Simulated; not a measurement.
A plane-wave DFT run (scalar-relativistic PAW potentials unless the input names others): input and command.

```yaml
crystal:
  lattice:
    - [-1.3674256997, 1.3674256997, 4.3051824251]
    - [1.3674256997, -1.3674256997, 4.3051824251]
    - [1.3674256997, 1.3674256997, -4.3051824251]
  atoms:
    - { symbol: Ca, position: [0.0, 0.0, 0.0] }
    - { symbol: C, position: [0.75, 0.25, 0.5] }
    - { symbol: C, position: [0.25, 0.75, 0.5] }
basis:
  ecutwfc: 420
kpoints:
  mp_grid: { grid: [22, 22, 22] }
hamiltonian:
  xc: pbe
scf:
  occupations: { method: gaussian, width: 0.1 }
  max_iter: 1
output:
  forces: true
  eigenvalues: true
  stress: true
```

```bash
dft run input.yaml --threads 1 --pin off --max-ram 2560MiB --backend cpu --events-out ev --progress --plain --runs-dir out
```

Abridged log:
```
Pseudopotentials: kind: paw
Pseudopotential: Ca, paw, valence charge 10, recommended cutoff 420 eV (normal)
Pseudopotential: C, paw, valence charge 4, recommended cutoff 420 eV (normal)
Functional definition: PBE
Crystal: 3 atoms, lattice volume = 32.200 Å³
Basis set: ecut = 420 eV, 627 PW (Γ), FFT grids on a1+a3, a2+a3, a3, exchange–correlation on 40×40×64 points (8 copies of the dense FFT grid, shifted against one another)
Bands: 13, of which v1, the nominal top of the filled ones, is band 9 counted from 1 (8 counted from 0)
Symmetry: 16 space group operations
Space group: I4/mmm (ITA 139), of the structure as read, at distance tolerance 3.2e-5 Å
k-points: 834 of 10648
Initial density: superposition of atomic densities (neutral atoms: chi_scale 0, normalization atom), corrected by the library's trained network
Initial wavefunctions: pseudopotential atomic-orbital guess
Functional: x = pbe(κ = 0.804, μ = 0.21951497), c = pbe(β = 0.06672455)
SCF iter   1: F=—  HF=-2312.956998 eV  |F-HF|=—  |Δ(HF+E_count)|=         —  Δρ=7.79e-3  dr2=1.28e-2  ethr=1.77e-3  ⟨swp⟩=4.1  Hψ=141121  notcnv=0
```

Task: What is wrong with this input?

Result: The fault is too few SCF iterations (scf.max_iter: not typed → 1, the first being the value of the sound run). Setting it back cures it. The log, from which this was withheld above, says: «Error: did not converge after 1 iterations: dr2 = 1.28e-2 (threshold 1.00e-7), under the density mixer `msr1`, which `scf.mixing.algorithm: auto` chose by the deck's other keys (type `scf.mixing.algorithm: msr1` to keep it); raise `scf.max_iter`, which need not help a stalled SCF, or adjust the mixing (`scf.mixing`) or, under a smearing, its width (`scf.occupations.width` …» The run stopped without converging. A reference run on usual settings, whose relaxation ended at this geometry, converged, and the end of its own relaxation has pressure -0.02 GPa, largest force 0.000 eV/Å, no gap on the mesh.

The run took 9.2 s on 1 thread of Arm Neoverse V2 (shared host), peak memory 0.51 GiB.